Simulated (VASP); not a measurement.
# TlH (Fm-3m) in VASP: a series of runs

One crystal, TlH, is run at these levels: PBE; tasks: density of states, electric field gradients.

All numbers are computed with VASP 6.6.1; they aren't measurements. Logs are shortened: lines on timing, memory, paths and dates and some standing lists are left out, and cuts for length are marked.

### Step 1. Starting point

Symmetry: Fm-3m, No. 225, cubic system. The conventional cell has a = 5.343 Å, b = 5.343 Å, c = 5.343 Å, α = 90.00°, β = 90.00°, γ = 90.00°. Around Tl (site symmetry m-3m) lie 6 H at 2.67 Å. Around H (site symmetry m-3m) lie 6 Tl at 2.67 Å.

The cell comes from a database or a generator and needn't be the stable form of this composition.

### Step 2. Density of states, PBE

The input, POSCAR:

```
TlH
1.0
    0.0000000000      2.6712844478      2.6712844478
    2.6712844478      0.0000000000      2.6712844478
    2.6712844478      2.6712844478      0.0000000000
Tl H
1 1
Direct
    0.0000000000      0.0000000000      0.0000000000
    0.5000000000      0.5000000000      0.5000000000
```

The input, INCAR.step1:

```
ALGO = Fast
EDIFF = 1E-7
ENCUT = 520
GGA = PE
ISIF = 2
ISMEAR = -1
LASPH = True
LCHARG = True
LREAL = False
LWAVE = False
NBANDS = 14
NELM = 100
PREC = Accurate
SIGMA = 0.08
```

The input, KPOINTS.step1:

```
k-points
0
Gamma
  15 15 15
```

The input, INCAR.step2:

```
ALGO = Fast
EDIFF = 1E-7
ENCUT = 520
GGA = PE
ICHARG = 11
ISIF = 2
ISMEAR = -5
LASPH = True
LCHARG = False
LORBIT = 11
LREAL = False
LWAVE = False
NBANDS = 14
NEDOS = 2001
NELM = 100
PREC = Accurate
SIGMA = 0.08
```

The input, KPOINTS.step2:

```
k-points
0
Gamma
  23 23 23
```

Potentials or basis: VASP PAW PBE potentials, release 64 (Tl_d, H).

Launch:

```
> cat potpaw_PBE.64/Tl_d/POTCAR potpaw_PBE.64/H/POTCAR > POTCAR
> cp INCAR.step1 INCAR
> cp KPOINTS.step1 KPOINTS
> mpirun -np 1 vasp_std > vasp.out
> cp INCAR.step2 INCAR
> cp KPOINTS.step2 KPOINTS
> mpirun -np 1 vasp_std > vasp.out
```

OUTCAR:

```text
EDIFF = 1E-7
   ENCUT = 520
   GGA = PE
   ICHARG = 11
   ISIF = 2
   ISMEAR = -5
   LASPH = True
   LORBIT = 11
   LREAL = False
   NELM = 100
   PREC = Accurate

 ion  position               nearest neighbor table
   1  0.000  0.000  0.000-
   2  0.500  0.500  0.500-

  LATTYP: Found a face centered cubic cell.
 ALAT       =     5.3425688956

  Lattice vectors:

 A1 = (   0.0000000000,   2.6712844478,   2.6712844478)
 A2 = (   2.6712844478,   0.0000000000,   2.6712844478)
 A3 = (   2.6712844478,   2.6712844478,   0.0000000000)

Analysis of symmetry for initial positions (statically):
=====================================================================
 Subroutine PRICEL returns:
 Original cell was already a primitive cell.

 Routine SETGRP: Setting up the symmetry group for a
 face centered cubic supercell.

 Subroutine GETGRP returns: Found 48 space group operations
 (whereof 48 operations were pure point group operations)
 out of a pool of 48 trial point group operations.

The static configuration has the point symmetry O_h .

Analysis of symmetry for dynamics (positions and initial velocities):
=====================================================================
 Subroutine PRICEL returns:
 Original cell was already a primitive cell.

 Routine SETGRP: Setting up the symmetry group for a
 face centered cubic supercell.

 Subroutine GETGRP returns: Found 48 space group operations
 (whereof 48 operations were pure point group operations)
 out of a pool of 48 trial point group operations.

The dynamic configuration has the point symmetry O_h .

 Subroutine INISYM returns: Found 48 space group operations
 (whereof 48 operations are pure point group operations),
 and found     1 'primitive' translations

----------------------------------------------------------------------------------------

                                     Primitive cell

  volume of cell :      38.1233

  direct lattice vectors                    reciprocal lattice vectors
     0.000000000  2.671284448  2.671284448    -0.187175874  0.187175874  0.187175874
     2.671284448  0.000000000  2.671284448     0.187175874 -0.187175874  0.187175874
     2.671284448  2.671284448  0.000000000     0.187175874  0.187175874 -0.187175874

  length of vectors
     3.777766695  3.777766695  3.777766695     0.324198123  0.324198123  0.324198123

  position of ions in fractional coordinates (direct lattice)
     0.000000000  0.000000000  0.000000000
[... 98 lines left out ...]
   IMIX   =      4    mixing-type and parameters
     AMIX     =   0.40;   BMIX     =  1.00
     AMIX_MAG =   1.60;   BMIX_MAG =  1.00
  volume/ion in A,a.u.               =      19.06       128.63
  Fermi-wavevector in a.u.,A,eV,Ry     =   1.172341  2.215404 18.699629  1.374384
  Thomas-Fermi vector in A             =   2.308771
   LORBIT       =     11    0 simple, 1 ext, 2 COOP (PROOUT), +10 PAW based schemes
   GGA     = PE    functional components
   LHFCALC =     F    Hartree Fock is set to
   AEXX    =    0.0000 exact exchange contribution
   IVDW    =     0    specifies the selected vdW correction
   LEPSILON=     F    determine dielectric tensor
   LRPA    =     F    only Hartree local field effects (RPA)
 non-spin polarized calculation
 RMM-DIIS sequential band-by-band and
 Fermi weights with tetrahedron method with Bloechl corrections
  energy-cutoff  :      520.00
  volume of cell :       38.12
 maximum number of plane-waves:      1039

 number of electron      13.9999998 magnetization

 Free energy of the ion-electron system (eV)
  ---------------------------------------------------
  ext. energy  EPLUGINS =         0.00000000
  ---------------------------------------------------
  free energy    TOTEN  =        -4.70973550 eV

  energy without entropy =       -4.70973550  energy(sigma->0) =       -4.70973550

 E-fermi :   4.2973     XC(G=0):  -9.3459

 val. band max:        4.3098847331   @ k =   0.3043   0.3043   0.0000
 cond. band min:       4.2749285346   @ k =  -0.3478   0.3478   0.0000
 fundamental gap:     -0.0349561985
 Fermi energy:         4.2972508103

 k-point     1 :       0.0000    0.0000    0.0000
  band No.  band energies     occupation
      1      -6.9450      2.00000
      2      -6.9450      2.00000
      3      -6.9450      2.00000
      4      -6.8035      2.00000
      5      -6.8035      2.00000
      6      -4.8809      2.00000
      7       6.5738      0.00000
      8      11.8038      0.00000
      9      11.8038      0.00000
     10      11.8038      0.00000
     11      14.8567      0.00000
     12      16.7698      0.00000
     13      16.7698      0.00000
     14      16.7698      0.00000
[... 377 lines left out ...]
      1      -6.9960      2.00000
      2      -6.9398      2.00000
      3      -6.9338      2.00000
      4      -6.6956      2.00000
      5      -6.6917      2.00000
      6      -1.1149      2.00000
      7      -0.0908      2.00000
      8       8.4992      0.00000
      9      10.3446      0.00000
     10      10.6161      0.00000
     11      14.1075      0.00000
     12      14.8264      0.00000
     13      14.9778      0.00000
     14      19.9394      0.00000

 [... further k-points ...]

------------------------ aborting loop because EDIFF is reached ----------------------------------------

  FORCE on cell =-STRESS in cart. coord.  units (eV):
  Direction    XX          YY          ZZ          XY          YZ          ZX
  --------------------------------------------------------------------------------------
  -------------------------------------------------------------------------------------
  Total        0.0043913      0.0043913      0.0043913      0.0000000      0.0000000      0.0000000
  in kB        0.1845514      0.1845514      0.1845514      0.0000000      0.0000000      0.0000000
  external PRESSURE =       0.1845514 kB  Pullay stress =       0.0000000 kB

 VOLUME and BASIS-vectors are now :
 -----------------------------------------------------------------------------
  energy-cutoff  :      520.00
  volume of cell :       38.12
      direct lattice vectors                 reciprocal lattice vectors
     0.000000000  2.671284448  2.671284448    -0.187175874  0.187175874  0.187175874
     2.671284448  0.000000000  2.671284448     0.187175874 -0.187175874  0.187175874
     2.671284448  2.671284448  0.000000000     0.187175874  0.187175874 -0.187175874

 POSITION                                       TOTAL-FORCE (eV/Angst)
 -----------------------------------------------------------------------------------
      0.00000      0.00000      0.00000         0.000000     -0.000000     -0.000000
      2.67128      2.67128      2.67128        -0.000000      0.000000      0.000000
 -----------------------------------------------------------------------------------
    total drift:                               -0.000000     -0.000000      0.000000

  FREE ENERGIE OF THE ION-ELECTRON SYSTEM (eV)
  ---------------------------------------------------
  free  energy   TOTEN  =        -4.7097354962 eV

  energy  without entropy=       -4.7097354962  energy(sigma->0) =       -4.70973550

 total charge

# of ion       s       p       d       tot
------------------------------------------
    1        1.254   0.245   9.655  11.154
    2        0.446   0.004   0.000   0.450
--------------------------------------------------
tot          1.700   0.249   9.655  11.604
```

OUTCAR.step1:

```text
EDIFF = 1E-7
   ENCUT = 520
   GGA = PE
   ISIF = 2
   ISMEAR = -1
[... 630 lines left out ...]
 -----------------------------------------------------------------------------------
      0.00000      0.00000      0.00000        -0.000000     -0.000000     -0.000000
      2.67128      2.67128      2.67128         0.000000      0.000000      0.000000
 -----------------------------------------------------------------------------------
    total drift:                               -0.000000     -0.000000      0.000000

  FREE ENERGIE OF THE ION-ELECTRON SYSTEM (eV)
  ---------------------------------------------------
  free  energy   TOTEN  =        -4.7153133815 eV

  energy  without entropy=       -4.7064765474  energy(sigma->0) =       -4.71089496
```

It took 72 s on 1 thread of Intel Xeon 6975P-C (Granite Rapids), shared host; peak memory 0.3 GiB.

Results:

```
Valence electrons inside the program's atomic spheres : Tl 11.15; H 0.45
```

States per cell in windows of 0.5 eV (zero at the Fermi level; states under -8 eV left out):
```
from (eV)  total  Tl1_p  Tl1_s  H2_s  Tl1_d  H2_p  H2_d
     -8.0   0.14   0.00   0.05  0.01   0.00  0.00  0.00
     -7.5   0.17   0.00   0.07  0.01   0.00  0.00  0.00
     -7.0   0.19   0.01   0.08  0.01   0.00  0.00  0.00
     -6.5   0.22   0.01   0.10  0.01   0.00  0.00  0.00
     -6.0   0.27   0.01   0.13  0.01   0.01  0.00  0.00
     -5.5   0.31   0.01   0.16  0.01   0.01  0.00  0.00
     -5.0   0.36   0.00   0.21  0.01   0.01  0.00  0.00
     -4.5   0.17   0.01   0.09  0.01   0.00  0.00  0.00
     -4.0   0.13   0.01   0.01  0.02   0.00  0.00  0.00
     -3.5   0.24   0.02   0.02  0.04   0.01  0.00  0.00
     -3.0   0.37   0.03   0.04  0.07   0.01  0.00  0.00
     -2.5   0.27   0.02   0.04  0.05   0.01  0.00  0.00
     -2.0   0.25   0.02   0.05  0.05   0.01  0.00  0.00
     -1.5   0.23   0.02   0.05  0.04   0.00  0.00  0.00
     -1.0   0.24   0.03   0.04  0.04   0.00  0.00  0.00
     -0.5   0.24   0.04   0.03  0.03   0.00  0.00  0.00
      0.0   0.24   0.05   0.02  0.02   0.00  0.00  0.00
      0.5   0.23   0.05   0.01  0.02   0.01  0.00  0.00
      1.0   0.27   0.06   0.01  0.02   0.01  0.00  0.00
      1.5   0.30   0.08   0.01  0.02   0.01  0.00  0.00
      2.0   0.33   0.09   0.01  0.02   0.01  0.00  0.00
      2.5   0.39   0.11   0.01  0.02   0.01  0.00  0.00
      3.0   0.50   0.14   0.01  0.03   0.01  0.00  0.00
      3.5   0.48   0.14   0.01  0.03   0.01  0.00  0.00
      4.0   0.54   0.16   0.01  0.04   0.01  0.00  0.00
      4.5   0.48   0.16   0.01  0.03   0.01  0.00  0.00
      5.0   0.49   0.18   0.01  0.03   0.01  0.00  0.00
      5.5   0.57   0.23   0.01  0.03   0.01  0.00  0.00
      6.0   0.70   0.30   0.00  0.03   0.01  0.00  0.00
      6.5   0.25   0.12   0.00  0.01   0.00  0.00  0.00
      7.0   0.15   0.08   0.00  0.00   0.00  0.00  0.00
      7.5   0.10   0.04   0.00  0.00   0.01  0.00  0.00
```

Caveat: tetrahedron occupations give inexact forces and stress in metals. Spin-orbit coupling is left out, which matters for the levels of Tl.

### Step 3. Electric field gradients, PBE

The input, INCAR:

```
ALGO = Normal ; EDIFF = 1E-8
ENCUT = 520 ; GGA = PE
ISIF = 2 ; ISMEAR = -1
LASPH = T ; LCHARG = F
LEFG = T ; LREAL = F
LWAVE = F ; NBANDS = 14
NELM = 100 ; PREC = Accurate
SIGMA = 0.08
```

The input, KPOINTS:

```
k-points
0
Gamma
  15 15 15
```

POSCAR is that of step 2.

Potentials or basis: VASP PAW PBE potentials, release 64 (Tl_d, H).

Launch:

```
> cat potpaw_PBE.64/Tl_d/POTCAR potpaw_PBE.64/H/POTCAR > POTCAR
> mpirun -np 1 vasp_std > vasp.out
```

OUTCAR:

```text
EDIFF = 1E-8
   ENCUT = 520
   GGA = PE
   ISIF = 2
   ISMEAR = -1
   LASPH = T
   LREAL = F
   NELM = 100
   PREC = Accurate

 ion  position               nearest neighbor table
   1  0.000  0.000  0.000-
   2  0.500  0.500  0.500-

  LATTYP: Found a face centered cubic cell.
 ALAT       =     5.3425688956

  Lattice vectors:

 A1 = (   0.0000000000,   2.6712844478,   2.6712844478)
 A2 = (   2.6712844478,   0.0000000000,   2.6712844478)
 A3 = (   2.6712844478,   2.6712844478,   0.0000000000)

Analysis of symmetry for initial positions (statically):
[... 619 lines left out ...]

  energy  without entropy=       -4.7064763929  energy(sigma->0) =       -4.71089488

 Electric field gradients (V/A^2)
---------------------------------------------------------------------
 ion       V_xx      V_yy      V_zz      V_xy      V_xz      V_yz
---------------------------------------------------------------------
   1      -0.000     0.000     0.000     0.000     0.000     0.000
   2       0.000     0.000    -0.000    -0.001    -0.001    -0.001
---------------------------------------------------------------------

 Electric field gradients after diagonalization (V/A^2)
 (convention: |V_zz| > |V_xx| > |V_yy|)
----------------------------------------------------------------------
 ion       V_xx      V_yy      V_zz     asymmetry (V_yy - V_xx)/ V_zz
----------------------------------------------------------------------
   1      -0.000    -0.000     0.001       0.000
   2       0.001     0.001    -0.002       0.000
----------------------------------------------------------------------

           NMR quadrupolar parameters

 Cq : quadrupolar parameter    Cq=e*Q*V_zz/h
 eta: asymmetry parameters     (V_yy - V_xx)/ V_zz
 Q  : nuclear electric quadrupole moment in mb (millibarn)
----------------------------------------------------------------------
 ion       Cq(MHz)       eta       Q (mb)
----------------------------------------------------------------------
   1       0.000       0.000       1.000
   2      -0.000       0.000       1.000
----------------------------------------------------------------------
```

OSZICAR:

```text
N       E                     dE             d eps       ncg     rms          rms(c)
DAV:   1     0.534399634475E+02    0.53440E+02   -0.70783E+03  3496   0.882E+02
DAV:   2    -0.418931936359E+01   -0.57629E+02   -0.55792E+02  3966   0.201E+02
DAV:   3    -0.502647466581E+01   -0.83716E+00   -0.83596E+00  4200   0.212E+01
DAV:   4    -0.503018289739E+01   -0.37082E-02   -0.37081E-02  4050   0.165E+00
DAV:   5    -0.503023133408E+01   -0.48437E-04   -0.48436E-04  4254   0.191E-01    0.320E+00
DAV:   6    -0.473951707922E+01    0.29071E+00   -0.36328E-01  3798   0.314E+00    0.174E+00
DAV:   7    -0.471291968931E+01    0.26597E-01   -0.12246E-01  4082   0.138E+00    0.807E-01
DAV:   8    -0.471517754959E+01   -0.22579E-02   -0.12338E-02  3882   0.736E-01    0.913E-02
DAV:   9    -0.471522259099E+01   -0.45041E-04   -0.31373E-04  4188   0.130E-01    0.534E-02
DAV:  10    -0.471530917070E+01   -0.86580E-04   -0.17231E-04  3918   0.866E-02    0.156E-02
DAV:  11    -0.471531772193E+01   -0.85512E-05   -0.30493E-05  4236   0.380E-02    0.130E-02
DAV:  12    -0.471531331625E+01    0.44057E-05   -0.10918E-05  3882   0.200E-02    0.947E-04
DAV:  13    -0.471531334061E+01   -0.24353E-07   -0.38975E-07  4158   0.393E-03    0.612E-04
DAV:  14    -0.471531336540E+01   -0.24799E-07   -0.10827E-08  3138   0.897E-04    0.139E-04
DAV:  15    -0.471531335723E+01    0.81693E-08   -0.20944E-09  2190   0.336E-04
   1 F= -.47153134E+01 E0= -.47108949E+01  d E =-.883696E-02
```

stdout:

```text
POSCAR found type information on POSCAR TlH
 POSCAR found :  2 types and       2 ions
 scaLAPACK will be used
 LDA part: xc-table for (Slater+PW92), standard interpolation
 POSCAR, INCAR and KPOINTS ok, starting setup
 FFT: planning ... GRIDC
 FFT: planning ... GRID_SOFT
 FFT: planning ... GRID
 WAVECAR not read
 entering main loop
ion   1

ion   2
```

Wall time 27 s (1 thread of Intel Xeon 6975P-C (Granite Rapids), shared host); peak memory 0.2 GiB.

What came out:

- Free energy: -4.7153 eV
- Pressure: -0.1 GPa
- Band gap on the k mesh: none (metal or under the smearing width)

Electric field gradients, principal values (V/Å²):
| atom | Vxx | Vyy | Vzz |
| --- | --- | --- | --- |
| 1 Tl | 0.000 | 0.000 | 0.001 |
| 2 H | 0.001 | 0.001 | -0.002 |
